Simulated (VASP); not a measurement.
Write the native input for VASP 6.6.1 that does the following.

```yaml
Task: single point
Functional: LDA
Potentials_or_basis: VASP PAW PBE potentials, release 64 (Eu, Cl)
Cutoff: 520 eV
k_mesh: 5 × 5 × 5
Occupations: gaussian, width 0.05 eV
Spin: non-collinear spin, random start, spin-orbit coupling
Starting_moments: "[[4.142, -1.567, 2.55], [0.0, 0.0, 0.0], [0.0, 0.0, 0.0]] μB"
Hubbard_terms: Eu f U = 3 eV
Further_INCAR_settings: ALGO = Normal; EDIFF = 1e-06
```

The structure of EuCl2 lies in POSCAR:

```
EuCl2
1.0
    0.0000000000      3.5711740900      3.5711740900
    3.5711740900      0.0000000000      3.5711740900
    3.5711740900      3.5711740900      0.0000000000
Eu Cl
1 2
Direct
    0.0000000000      0.0000000000      0.0000000000
    0.2500000000      0.2500000000      0.2500000000
    0.7500000000      0.7500000000      0.7500000000
```

The cell comes from a database or a generator and needn't be the stable form of this composition.

One way to write it, as run:

INCAR

```
SYSTEM = EuCl2
  ALGO = Normal
  EDIFF = 1E-6
  ENCUT = 520
  GGA = CA
  GGA_COMPAT = .FALSE.
  ISIF = 2
  ISMEAR = 0
  LASPH = .TRUE.
  LCHARG = .FALSE.
  LDAU = .TRUE.
  LDAUJ = 0 0
  LDAUL = 3 -1
  LDAUPRINT = 1
  LDAUTYPE = 2
  LDAUU = 3 0
  LMAXMIX = 6
  LNONCOLLINEAR = .TRUE.
  LORBIT = 11
  LORBMOM = .TRUE.
  LREAL = .FALSE.
  LSORBIT = .TRUE.
  LWAVE = .FALSE.
  MAGMOM = 4.142 -1.567 2.55 0 0 0 0 0 0
  NELM = 120
  PREC = Accurate
  SIGMA = 0.05
```

KPOINTS

```
k-points
0
G
  5 5 5
  0 0 0
```

Potentials or basis: VASP PAW PBE potentials, release 64 (Eu, Cl).

Run with:

```console
$ cat potpaw_PBE.64/Eu/POTCAR potpaw_PBE.64/Cl/POTCAR > POTCAR
$ mpirun -np 1 vasp_ncl > vasp.out
```

Results of the run:

- Pressure: -5.4 GPa
- Net moment: 6.96 μB per cell
- Valence electrons inside the program's atomic spheres: Eu 14.75; Cl 5.07

Caveat: the PAW data sets were made with another functional, which shifts forces and pressure a little; a cell with one magnetic atom can't hold antiferromagnetic order, which such compounds often take.

Wall time 20 min on 1 thread of Intel(R) Xeon(R) Platinum 8259CL CPU @ 2.50GHz (Skylake/Cascade Lake), on a shared host, peak memory 0.61 GiB.
